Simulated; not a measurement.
Method: DFT PBE, scalar-relativistic, plane waves, PAW. All cells share a 420 eV cutoff and Γ-centred k meshes spaced at most about 0.3 Å⁻¹ (about 0.25 or finer for metals, 2π included). No spin polarisation.

Temperature and zero-point effects are left out.

Two relaxed structures of Ga₂As:

A.

Space group Aem2 (No. 39). a = 7.600 Å, b = 5.224 Å, c = 6.096 Å, α = 90.00°, β = 90.00°, γ = 90.00°
| atom | site | symmetry | x | y | z |
| --- | --- | --- | --- | --- | --- |
| Ga | 4c | .m. | 0.5526 | 0.7500 | 0.0850 |
| Ga | 4c | .m. | 0.1614 | 0.7500 | 0.8737 |
| As | 4c | .m. | 0.1749 | 0.2500 | 0.7892 |

B.

Space group C2/m (No. 12). a = 6.301 Å, b = 5.132 Å, c = 8.011 Å, α = 90.00°, β = 108.04°, γ = 90.00°
| atom | site | symmetry | x | y | z |
| --- | --- | --- | --- | --- | --- |
| Ga | 4i | m | 0.2093 | 0.5000 | 0.8556 |
| Ga | 4i | m | 0.2213 | 0.5000 | 0.4639 |
| As | 4i | m | 0.4030 | 0.5000 | 0.2027 |

Problem. Which would you expect to be lower, and how large is the difference?

Solution. B is lower, by 8 meV/atom. A has space group Aem2 (No. 39), 20.2 Å³/atom and no gap on its mesh; B has space group C2/m (No. 12), 20.5 Å³/atom and no gap. In A, around Ga on its first site lie 3 Ga at 2.73–2.80 Å, 1 As at 2.75 Å and 1 As at 3.13 Å; Ga on its second site has 4 As at 2.53–2.66 Å and 1 Ga at 2.80 Å; around As lie 5 Ga at 2.53–2.75 Å and 1 Ga at 3.13 Å. In B, Ga on its first site is surrounded by 4 As at 2.63–2.67 Å; Ga on its second site has 2 Ga at 2.63 Å, 1 As at 2.68 Å, 1 As at 2.97 Å and 3 Ga at 3.02–3.16 Å; As is surrounded by 5 Ga at 2.63–2.68 Å and 1 Ga at 2.97 Å. Origin: A and B, each invented, then shaken at random and relaxed again.

The k mesh leaves some 4 meV/atom of noise in the energy of each metallic cell. Cells relaxed within their symmetry can be saddle points.
